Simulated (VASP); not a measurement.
**From an unnamed-code input to VASP: BAs (distorted CsCl)**

Unnamed-code input

```yaml
crystal:
  lattice:
    - [2.9199, 0.083, -0.0323]
    - [0.083, 2.8984, 0.0135]
    - [-0.0323, 0.0135, 2.8813]
  atoms:
    - { symbol: B, position: [0.0108, 0.9929, 0.9948] }
    - { symbol: As, position: [0.4945, 0.5026, 0.5033] }
kpoints:
  mp_grid: { grid: [8, 8, 8] }
hamiltonian:
  xc: pbe
scf:
  occupations: { method: fermi_dirac, width: 0.02 }
  n_extra_bands: 4
output:
  forces: true
  stress: true
  eigenvalues: true
```

**Question.** Translate this input to VASP.

**Answer.** 

INCAR

```
GGA = PE
LASPH = .TRUE.
ENCUT = 520
NBANDS = 11
NELM = 120
EDIFF = 1E-7
NSW = 0
LCHARG = .FALSE.
IBRION = -1
SIGMA = 0.02
LREAL = .FALSE.
ISMEAR = -1
LWAVE = .FALSE.
ISIF = 2
PREC = Accurate
```

KPOINTS

```
KPOINTS created by Atomic Simulation Environment
0
Gamma
8 8 8
0 0 0
```

POSCAR

```
B  As
 1.0000000000000000
     2.9199000000000002    0.0830000000000000   -0.0323000000000000
     0.0830000000000000    2.8984000000000001    0.0135000000000000
    -0.0323000000000000    0.0135000000000000    2.8813000000000000
 B   As
   1   1
Cartesian
  0.0818135800000000  2.8921475600000002  2.8793725499999998
  1.4693497600000001  1.5045738900000001  1.4409710400000000
```

VASP ran with the recommended PBE PAW datasets (8 valence electrons in the cell). Other inputs would serve too.

|  | unnamed code | VASP |
| --- | --- | --- |
| gap between bands v and c on the k mesh | -5.78 eV (bands overlap: a metal) | -5.78 eV (bands overlap: a metal) |
| least direct gap on the k mesh | 0.09 eV | 0.08 eV |
| pressure | 4.3 GPa | 4.5 GPa |
| largest force | 0.06 eV/Å | 0.06 eV/Å |

The two codes use different PAW datasets and cutoffs. VASP's cell holds 8 valence electrons and the unnamed code's 18. The unnamed code's stress includes a Pulay correction; VASP's doesn't.
